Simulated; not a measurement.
Not every guess gives a structure. This one for Fe2Mo was tried:

A trial structure of Fe2Mo was built thus: random cell by space group and Wyckoff sites (P4/mmm, No. 123). The dimensions are guesses.

```xyz
3
Lattice="3.6613 0.0000 0.0000 0.0000 3.6613 0.0000 0.0000 0.0000 1.9456" Properties=species:S:1:pos:R:3 pbc="T T T"
Fe    1.8307    1.8307    0.9728
Fe    0.0000    0.0000    0.9728
Mo    1.8307    1.8307    0.0000
```

These are results of DFT PBE, scalar-relativistic, plane waves, PAW, not measurements.

Input of a coarse relaxation:

```yaml
crystal:
  lattice:
    - [3.66132324, 0.0, 0.0]
    - [0.0, 3.66132324, 0.0]
    - [0.0, 0.0, 1.94559773]
  atoms:
    - { symbol: Fe, position: [0.5, 0.5, 0.5], spin: 4.0 }
    - { symbol: Fe, position: [0.0, 0.0, 0.5], spin: 4.0 }
    - { symbol: Mo, position: [0.5, 0.5, 0.0] }
basis:
  ecutwfc: 420
kpoints:
  mp_grid: { grid: [6, 6, 8] }
hamiltonian:
  xc: pbe
scf:
  occupations: { method: gaussian, width: 0.1 }
  lower_state_search: "off"
output:
  forces: true
  stress: true
  eigenvalues: true
  populations: true
magnetization:
  spin_polarized: true
relax:
  adjacent_minimum: "off"
  f_tol: 0.04
  max_steps: 70
  cell: { stress_tol: 0.4 }
```

```bash
dft run input.yaml --threads 1 --pin off --max-ram 2560MiB --backend cpu --events-out ev --progress --plain --runs-dir out
```

Last lines of the log:

```
SCF iter  14: F=—  HF=-13569.848710 eV  |F-HF|=—  |Δ(HF+E_count)|=   2.23e-3  Δρ=7.01e-3 (↑3.93e-3 ↓7.01e-3)  dr2=2.59e-3  dr2_m=6.70e-3  M=0.417 μB ∫|m|=0.481 μB  β_m=0.89  ethr=2.26e-5  ⟨swp⟩=2.0  Hψ=4398  notcnv=0  defer=336
SCF iter  15: F=—  HF=-13569.852150 eV  |F-HF|=—  |Δ(HF+E_count)|=   3.44e-3  Δρ=3.28e-3 (↑3.28e-3 ↓1.59e-3)  dr2=1.20e-3  dr2_m=1.28e-3  M=0.326 μB ∫|m|=0.370 μB  β_m=0.91  ethr=5.62e-6  ⟨swp⟩=2.4  Hψ=5131  notcnv=0  defer=335
SCF iter  16: F=—  HF=-13569.852672 eV  |F-HF|=—  |Δ(HF+E_count)|=   5.22e-4  Δρ=1.06e-3 (↑1.04e-3 ↓1.06e-3)  dr2=3.93e-5  dr2_m=2.48e-4  M=0.285 μB ∫|m|=0.323 μB  β_m=0.96  ethr=2.60e-6  ⟨swp⟩=2.0  Hψ=4112  notcnv=0  defer=338
SCF iter  17: F=—  HF=-13569.853004 eV  |F-HF|=—  |Δ(HF+E_count)|=   3.32e-4  Δρ=1.45e-3 (↑1.45e-3 ↓7.69e-4)  dr2=1.81e-3  dr2_m=5.77e-5  M=0.251 μB ∫|m|=0.286 μB  β_m=0.96  ethr=8.55e-8  ⟨swp⟩=3.0  Hψ=5819  notcnv=0  defer=338
SCF iter  18: F=—  HF=-13569.852883 eV  |F-HF|=—  |Δ(HF+E_count)|=   1.21e-4  Δρ=2.18e-4 (↑1.56e-4 ↓2.18e-4)  dr2=3.36e-5  dr2_m=4.41e-6  M=0.244 μB ∫|m|=0.277 μB  β_m=0.84  ethr=8.55e-8  ⟨swp⟩=2.9  Hψ=5411  notcnv=0  defer=341
SCF iter  19: F=—  HF=-13569.852573 eV  |F-HF|=—  |Δ(HF+E_count)|=   3.11e-4  Δρ=1.04e-4 (↑4.39e-5 ↓1.04e-4)  dr2=1.55e-6  dr2_m=1.19e-6  M=0.239 μB ∫|m|=0.272 μB  β_m=0.92  ethr=7.31e-8  ⟨swp⟩=1.8  Hψ=3370  notcnv=0  defer=341
SCF iter  20: F=—  HF=-13569.852576 eV  |F-HF|=—  |Δ(HF+E_count)|=   2.88e-6  Δρ=1.20e-4 (↑1.20e-4 ↓2.95e-5)  dr2=4.98e-6  dr2_m=6.50e-7  M=0.237 μB ∫|m|=0.269 μB  β_m=0.92  ethr=3.36e-9  ⟨swp⟩=2.3  Hψ=4927  notcnv=0  defer=341
SCF iter  21: F=—  HF=-13569.852576 eV  |F-HF|=—  |Δ(HF+E_count)|=   4.31e-7  Δρ=2.90e-5 (↑2.31e-5 ↓2.90e-5)  dr2=1.99e-7  dr2_m=1.01e-7  M=0.235 μB ∫|m|=0.267 μB  β_m=0.92  ethr=3.36e-9  ⟨swp⟩=2.0  Hψ=4002  notcnv=0  defer=341
SCF iter  22: F=—  HF=-13569.852576 eV  |F-HF|=—  |Δ(HF+E_count)|=   1.37e-7  Δρ=2.89e-5 (↑2.89e-5 ↓1.01e-5)  dr2=3.27e-7  dr2_m=3.92e-8  M=0.234 μB ∫|m|=0.266 μB  β_m=0.84  ethr=2.17e-10  ⟨swp⟩=13.2  Hψ=19776  notcnv=0
SCF iter  23: F=-13569.852576 eV  HF=-13569.852576 eV  |F-HF|=5.15e-9  |Δ(HF+E_count)|=   4.78e-8  Δρ=4.66e-6 (↑2.76e-6 ↓4.66e-6)  dr2=4.52e-9  dr2_m=1.69e-9  M=0.233 μB ∫|m|=0.265 μB  β_m=0.73  ethr=2.17e-10  ⟨swp⟩=3.6  Hψ=11809  notcnv=0
SCF iter  24: F=-13569.852576 eV  HF=-13569.852576 eV  |F-HF|=1.86e-9  |Δ(HF+E_count)|=   3.19e-9  Δρ=1.81e-6 (↑1.81e-6 ↓1.55e-6)  dr2=1.43e-9  dr2_m=1.34e-10  M=0.233 μB ∫|m|=0.265 μB  ethr=9.84e-12  ⟨swp⟩=2.4  Hψ=10292  notcnv=0
Error: refused after 24 iterations: one_centre_occupation = 4.17e0 (threshold 2.00e0); read on the Fe atom at site 0 (counted from 0), in its partial waves of l = 1. The loop had accepted its state. The figure is how many electrons the atom's PAW partial-wave expansion lays in one spin orbital insid
```

Question: Why is there no result?

Answer: The SCF loop converged, but the program refused the state. The PAW expansion on Fe put 4.17 electrons into one spin orbital, where the Pauli principle allows one. The run has most likely filled a ghost state of the dataset, or the PAW spheres overlap too strongly; at the start of this run the shortest distance is 0.97 Å. No property of the compound can be read from it.

It took 7.4 s on 1 thread of Intel(R) Xeon(R) 6975P-C (Granite Rapids), on a shared host, peak memory 0.38 GiB.
